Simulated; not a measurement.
An input:

```yaml
crystal:
  lattice:
    - [3.2774038178, 0.0, 0.0]
    - [0.0, 3.2774038178, 0.0]
    - [0.0, 0.0, 3.2774038178]
  atoms:
    - { symbol: Bi, position: [0.0, 0.0, 0.0] }
hamiltonian:
  xc: pbe
  pseudopotentials:
    kind: paw
    paw:
      Bi: "pseudopotentials/Bi.paw"
basis:
  ecutwfc: 420
  fft_grid_basis: typed
kpoints:
  mp_grid: { grid: [16, 16, 16], shift: [0, 0, 0] }
magnetization:
  spin_polarized: false
scf:
  occupations: { method: fermi_dirac, width: 0.1 }
```

Output

```
Engine: dft, x86_64-unknown-linux-gnu
Pseudopotentials: kind: paw
Pseudopotential: Bi, paw, valence charge 15, recommended cutoff 420 eV (normal) 
Functional definition: PBE
  parameter kappa = 0.804
  parameter beta = 0.06672455060314922
  exchange = pbe_x(kappa = kappa, mu = beta*pi^2/3)
  correlation = pbe_c(beta = beta)
Crystal: 1 atoms, lattice volume = 35.204 Å³
Basis set: ecut = 420 eV, 691 PW (Γ)
Bands: 12, of which v1, the nominal top of the filled ones, is band 8 counted from 1 (7 counted from 0)
Symmetry: 48 space group operations
Space group: Pm-3m (ITA 221), of the structure as read, at distance tolerance 3.3e-5 Å
k-points: 165 of 4096
Non-local potential: Bi, projectors of the file, l = 0: 2, l = 1: 2, l = 2: 2, l = 3: 2
PAW form: soft (Blöchl's): semilocal exchange-correlation on the pseudo side does not see the compensation charge
PAW one-centre angular grid: Bi, 590 points (default); XC on 64 Gauss nodes
Initial density: superposition of atomic densities (neutral atoms: chi_scale 0, normalization atom), corrected by the library's trained network
Initial wavefunctions: pseudopotential atomic-orbital guess
Functional: x = pbe(κ = 0.804, μ = 0.2195149727645171), c = pbe(β = 0.06672455060314922)
SCF iter   1: F=—  HF=-12396.513564 eV  |F-HF|=—  |Δ(HF+E_count)|=         —  Δρ=7.50e-4  dr2=2.01e-4  ethr=1.77e-3  ⟨swp⟩=5.4  Hψ=11321  notcnv=0
SCF iter   2: F=—  HF=-12396.512936 eV  |F-HF|=—  |Δ(HF+E_count)|=   6.28e-4  Δρ=6.36e-4  dr2=1.53e-4  ethr=1.34e-6  ⟨swp⟩=2.6  Hψ=4700  notcnv=0
SCF iter   3: F=—  HF=-12396.512977 eV  |F-HF|=—  |Δ(HF+E_count)|=   4.06e-5  Δρ=2.16e-4  dr2=1.50e-5  ethr=1.02e-6  ⟨swp⟩=2.5  Hψ=3077  notcnv=0
SCF iter   4: F=—  HF=-12396.512997 eV  |F-HF|=—  |Δ(HF+E_count)|=   2.01e-5  Δρ=1.58e-4  dr2=5.86e-6  ethr=9.99e-8  ⟨swp⟩=2.0  Hψ=2365  notcnv=0
SCF iter   5: F=—  HF=-12396.512995 eV  |F-HF|=—  |Δ(HF+E_count)|=   2.23e-6  Δρ=9.72e-5  dr2=2.05e-6  ethr=3.91e-8  ⟨swp⟩=2.0  Hψ=2932  notcnv=0
SCF iter   6: F=-12396.512993 eV  HF=-12396.512993 eV  |F-HF|=1.22e-8  |Δ(HF+E_count)|=   1.08e-6  Δρ=6.88e-6  dr2=1.24e-8  ethr=6.67e-10  ⟨swp⟩=2.0  Hψ=6018  notcnv=0
SCF 1 converged in 6 iterations: F = -12396.512993 eV  dr2 = 1.24e-8
SCF converged after 6 iterations
Free energy (F): -12396.512993 eV
Harris-Foulkes:  -12396.512993 eV  (|F-HF|=1.22e-8)
Internal energy: -12396.492036 eV  (E = F + TS)
E sigma→0 (E₀):  -12396.502514 eV
Entropy (-TS):   -0.020958 eV (-20.958 meV/atom)
Fermi energy:    9.677318 eV
--- Per-component energies (eV) ---
  E_band       = -109.286477
  E_kinetic    = 301.898243
  E_local      = -1541.963642  (includes V_loc(G=0)·N_el)
  E_nonlocal   = 559.595332
  E_hartree    = 500.582207
  E_xc         = -150.972877
  E_vxc        = -143.849766  (∫ρ·V_xc dr)
  E_paw        = -10663.207175  (= ΣΔE_a)
  E_vpaw       = -286.135257  (= ΣTr[D̂ρ^β])
  E_aug_tail   = -0.000434  (compensation charges beyond the density's cutoff)
  E_ewald      = -1402.423690
  E_smearing   = -0.020958  (= −TS)
  E_closure    = -0.000000  (closes the sum)
  Σ components = -12396.512993   (vs F -12396.512993, Δ=0.00e0)
```

Time and hardware: the run behind this took 3.1 s of wall time on one thread (processor not recorded). The program was a development build.
